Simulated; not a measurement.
Theory: DFT PBE, scalar-relativistic, plane waves, PAW. Settings: cutoff 420 eV, Γ-centred meshes spaced at most about 0.3 Å⁻¹, and about 0.25 Å⁻¹ or finer for metals (2π included), Gaussian smearing. No spin polarisation.

These are static total energies at zero pressure.

Two relaxed structures of Tl2Cu2GeTe:

A.

Space group P4mm (No. 99). a = 4.446 Å, b = 4.446 Å, c = 7.861 Å, α = 90.00°, β = 90.00°, γ = 90.00°
| atom | site | symmetry | x | y | z |
| --- | --- | --- | --- | --- | --- |
| Tl | 2c | 2mm. | 0.5000 | 0.0000 | 0.7734 |
| Cu | 2c | 2mm. | 0.5000 | 0.0000 | 0.3492 |
| Ge | 1b | 4mm | 0.5000 | 0.5000 | 0.4862 |
| Te | 1a | 4mm | 0.0000 | 0.0000 | 0.1682 |

B.

Space group P-3m1 (No. 164). a = 4.310 Å, b = 4.310 Å, c = 9.801 Å, α = 90.00°, β = 90.00°, γ = 120.00°
```tsv
atom	site	symmetry	x	y	z
Tl	2d	3m.	0.6667	0.3333	0.8000
Cu	2d	3m.	0.6667	0.3333	0.5168
Ge	1b	-3m.	0.0000	0.0000	0.5000
Te	1a	-3m.	0.0000	0.0000	0.0000
```

Question: Which would you expect to be lower, and how large is the difference?

Answer: B is lower, by 117 meV/atom. A has space group P4mm (No. 99), 25.9 Å³/atom and no gap on its mesh; B has space group P-3m1 (No. 164), 26.3 Å³/atom and no gap. Counting Ge or Te atoms around Cu and Tl (for each partner element, those within 1.25 times its shortest distance or 1.15 times the sum of covalent radii, where it is the nearest in units of that sum or under 1.3; the shortest distance is added where it exceeds 1.18 times the sum of covalent radii), A has Tl 2 from 3.2 Å, Cu 4 and B has Tl 3, Cu 3. In A, Tl is surrounded by 4 Tl at 3.14 Å, 2 Ge at 3.17 Å, 1 Cu at 3.34 Å and 2 Te at 3.82 Å; around Cu lie 2 Ge at 2.47 Å, 2 Te at 2.64 Å, 4 Cu at 3.14 Å and 1 Tl at 3.34 Å; around Ge lie 4 Cu at 2.47 Å and 4 Tl at 3.17 Å; around Te lie 4 Cu at 2.64 Å and 4 Tl at 3.82 Å. In B, around Tl lie 1 Cu at 2.77 Å and 3 Te at 3.17 Å; Cu is surrounded by 3 Ge at 2.49 Å, 3 Cu at 2.51 Å and 1 Tl at 2.77 Å; Ge has 6 Cu at 2.49 Å; Te has 6 Tl at 3.17 Å. Both come from invented guesses.

No dispersion correction is applied, so the spacing and binding between layers, chains or molecules are poorly described (P4mm), and this can change margins and order among such cells. Spin–orbit coupling, which can matter for Te and Tl, is left out. Cells relaxed within their symmetry can be saddle points.
